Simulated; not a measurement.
TlYS2 (ordering on rocksalt): G0W0 against its settings

TlYS2, ordered on the rocksalt lattice (R-3m) with 4 atoms a cell, relaxed with r2SCAN; one-shot G0W0 without spin-orbit coupling. No spin polarisation. The prototype was imposed, so other structures may be more stable.

```
Tl Y S
1.0
     2.01021    1.16059    7.49849
    -2.01021    1.16059    7.49849
     0.00000   -2.32119    7.49849
Tl Y S
1 1 2
Direct
  0.00000 0.00000 0.00000
  0.50000 0.50000 0.50000
  0.23277 0.23277 0.23277
  0.76723 0.76723 0.76723
```

Gaps are read over the mesh points alone. G0W0 values are finite-basis, finite-mesh values.
```json
{"start": "PBE", "potentials": "PAW", "frequency model": "contour deformation", "mesh": "4×4×4", "empty bands": "170", "screening cutoff (eV)": "80", "Kohn-Sham gap (eV)": "1.51", "G0W0 gap (eV)": "2.04", "rough cost": "4 core-minutes"}
{"start": "PBE", "potentials": "PAW", "frequency model": "contour deformation", "mesh": "4×4×4", "empty bands": "394", "screening cutoff (eV)": "140", "Kohn-Sham gap (eV)": "1.51", "G0W0 gap (eV)": "2.19", "rough cost": "15 core-minutes"}
{"start": "PBE", "potentials": "PAW", "frequency model": "contour deformation", "mesh": "4×4×4", "empty bands": "725", "screening cutoff (eV)": "210", "Kohn-Sham gap (eV)": "1.51", "G0W0 gap (eV)": "2.26", "rough cost": "60 core-minutes"}
{"start": "HSE06", "potentials": "PAW", "frequency model": "contour deformation", "mesh": "4×4×4", "empty bands": "394", "screening cutoff (eV)": "140", "Kohn-Sham gap (eV)": "2.07", "G0W0 gap (eV)": "2.49", "rough cost": "29 core-minutes"}
{"start": "LDA", "potentials": "PAW", "frequency model": "contour deformation", "mesh": "4×4×4", "empty bands": "394", "screening cutoff (eV)": "140", "Kohn-Sham gap (eV)": "1.36", "G0W0 gap (eV)": "2.18", "rough cost": "14 core-minutes"}
```

Over the mesh points the PBE gap of 1.51 eV becomes a quasiparticle gap of 2.26 eV (T to F), a change of +0.75 eV. Renormalisation factors Z lie between 0.73 and 0.80.

Raising bands and cutoff together moves the gap by +0.15 eV (80 to 140 eV), then +0.07 eV (140 to 210 eV); the last step is still large, so the basis limit isn't reached. Starting from HSE06 (2.07 eV against PBE's 1.51 eV) gives 2.49 eV, +0.30 eV from G0W0@PBE at the same screening cutoff. Starting from LDA (1.36 eV against PBE's 1.51 eV) gives 2.18 eV, -0.01 eV from G0W0@PBE at the same screening cutoff.

With a shallow d shell on the cation, G0W0 converges slowly in bands and cutoff, so these values are in doubt.

Hardware used for the timed runs behind this: 2 threads of Arm Neoverse V1. The hosts were shared, and the program was a development build.
